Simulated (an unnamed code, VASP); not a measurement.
# Two plane-wave programs on Cr

File INCAR:

```
SYSTEM = Cr
PREC = Accurate
ENCUT = 520
EDIFF = 1E-7
ISMEAR = -1
SIGMA = 0.1
LREAL = .False.
LASPH = .True.
NELM = 80
ALGO = Normal
ISIF = 2
LWAVE = .False.
LCHARG = .True.
GGA = RP
LELF = .True.
LVHAR = .True.
NBANDS = 19
```

The input KPOINTS:

```
regular mesh
0
Gamma
  12 12 12
  0 0 0
```

Contents of POSCAR:

```
Cr
1.0
    0.0000000000      2.6763603914      2.6763603914
    2.6763603914      0.0000000000      2.6763603914
    2.6763603914      2.6763603914      0.0000000000
Cr
2
Direct
    0.1250000000      0.1250000000      0.1250000000
    0.8750000000      0.8750000000      0.8750000000
```

Input for the unnamed code:

```yaml
crystal:
  lattice:
    - [0.0, 2.6763603914, 2.6763603914]
    - [2.6763603914, 0.0, 2.6763603914]
    - [2.6763603914, 2.6763603914, 0.0]
  atoms:
    - { symbol: Cr, position: [0.125, 0.125, 0.125] }
    - { symbol: Cr, position: [0.875, 0.875, 0.875] }
hamiltonian:
  xc: rpbe
  pseudopotentials:
    kind: paw
    paw:
      Cr: "pseudopotentials/Cr.paw"
basis:
  ecutwfc: 420
  fft_grid_basis: typed
kpoints:
  mp_grid: { grid: [12, 12, 12], shift: [0, 0, 0] }
magnetization:
  spin_polarized: false
scf:
  occupations: { method: fermi_dirac, width: 0.1 }
  lower_state_search: "off"
output:
  stress: true
```

Alike in both runs: task single point; functional RPBE; k mesh 12 × 12 × 12; occupations fermi-dirac, width 0.1 eV; no spin polarisation.

|  | VASP | unnamed code |
| --- | --- | --- |
| version | VASP 6.6.1 | unnamed code |
| potentials or method | VASP PAW PBE potentials, release 64 (Cr_pv) | plane waves (420 eV) with PAW, scalar-relativistic |
| plane-wave cutoff (eV) | 520 | 420 |
| valence electrons in the cell | 24 | 28 |

|  | VASP | unnamed code | unnamed code less VASP |
| --- | --- | --- | --- |
| pressure (GPa) | -8.6 | -8.6 | +0.03 |

With one functional, cell and mesh, what is left measures potentials, basis and numerics. The two sets of potentials don't hold the same shells in valence.

Caveats: the PAW data sets were made with another functional, which shifts forces and pressure a little (VASP); the run has no spin polarisation. Spin polarisation is off, so any magnetic state and its effect on volume and gap are missing.
